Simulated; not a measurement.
# Structure optimisation: chromium, fcc

The calculation used an electronic-structure code, DFT, RPBE, plane waves (420 eV) with PAW, scalar-relativistic. The PAW files were generated under PBE, with cores re-solved for the functional.

k-point mesh 15×15×15, Fermi-Dirac smearing 0.1 eV, no spin polarisation. Cell and atoms relax.

Starting structure:

```yaml
crystal:
  lattice:
    - [0.00000, 1.81674, 1.81674]
    - [1.81674, 0.00000, 1.81674]
    - [1.81674, 1.81674, 0.00000]
  atoms:
    - { symbol: Cr, position: [0.00000, 0.00000, 0.00000] }
```

Question: What cell does the relaxation end in?

Answer: Fm-3m with a = 3.650 Å; 12.16 Å³ per atom against 11.99 at the start (1.4 %).

Question: How much energy does the relaxation gain?

Answer: 1.7 meV per atom.

Spin polarisation is off here; a magnetic state may lie lower.

The RPBE relaxation behind this took 2.5 s (wall time) on 2 threads of Arm Neoverse V1. The host was shared, and the program was a development build.
